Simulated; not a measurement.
Method: DFT PBE, scalar-relativistic, plane waves, PAW. All cells share a 420 eV cutoff and Γ-centred k meshes spaced at most about 0.3 Å⁻¹ (about 0.25 or finer for metals, 2π included). No spin polarisation.

These are static total energies at zero pressure.

Question: Order these relaxed structures of ScTl3SbBr3 by energy, lowest first, with the energy over the lowest of them.
A. Space group P4/mmm (No. 123), tetragonal, a = 4.514 Å, c = 14.636 Å. Sc is surrounded by 2 Br at 2.70 Å and 4 Sb at 3.19 Å; Tl on a site of symmetry 4mm has 1 Sb at 3.15 Å and 4 Br at 3.22 Å; around Sb lie 2 Tl at 3.15 Å and 4 Sc at 3.19 Å; around Br on a site of symmetry 4mm lie 1 Sc at 2.70 Å and 4 Tl at 3.22 Å; 2 more sites not described.
B. Space group Cmmm (No. 65), orthorhombic, a = 8.139 Å, b = 11.564 Å, c = 6.012 Å. Sc has 2 Br at 2.60 Å and 2 Sb at 3.01 Å; Tl on a site of symmetry 2/m is surrounded by 2 Sb at 3.54 Å, 6 Br at 3.54–3.64 Å and 2 Tl at 4.07 Å; Sb is surrounded by 2 Sc at 3.01 Å and 4 Tl at 3.54 Å; Br on a site of symmetry m2m is surrounded by 1 Sc at 2.60 Å, 1 Tl at 3.18 Å and 4 Tl at 3.64 Å; 2 more sites not described.
C. Space group P4/mmm (No. 123), tetragonal, a = 4.207 Å, c = 16.063 Å. Sc is surrounded by 4 Sb at 2.98 Å and 2 Tl at 3.28 Å; around Tl on a site of symmetry 4mm lie 4 Br at 3.21 Å and 1 Sc at 3.28 Å; Sb is surrounded by 4 Sc at 2.98 Å; Br on a site of symmetry 4mm has 4 Tl at 3.21 Å and 1 Tl at 3.54 Å; 2 more sites not described.

Answer: A (0 meV/atom), C (176 meV/atom), B (219 meV/atom). All come from invented guesses.

No dispersion correction is applied, so the spacing and binding between layers, chains or molecules are poorly described (P4/mmm at 37.3 Å³/atom), and this can change margins and order among such cells. Spin–orbit coupling, which can matter for Sb and Tl, is left out. Cells relaxed within their symmetry can be saddle points. Some candidate types were left out of the draw beforehand, so a known form may be missing.
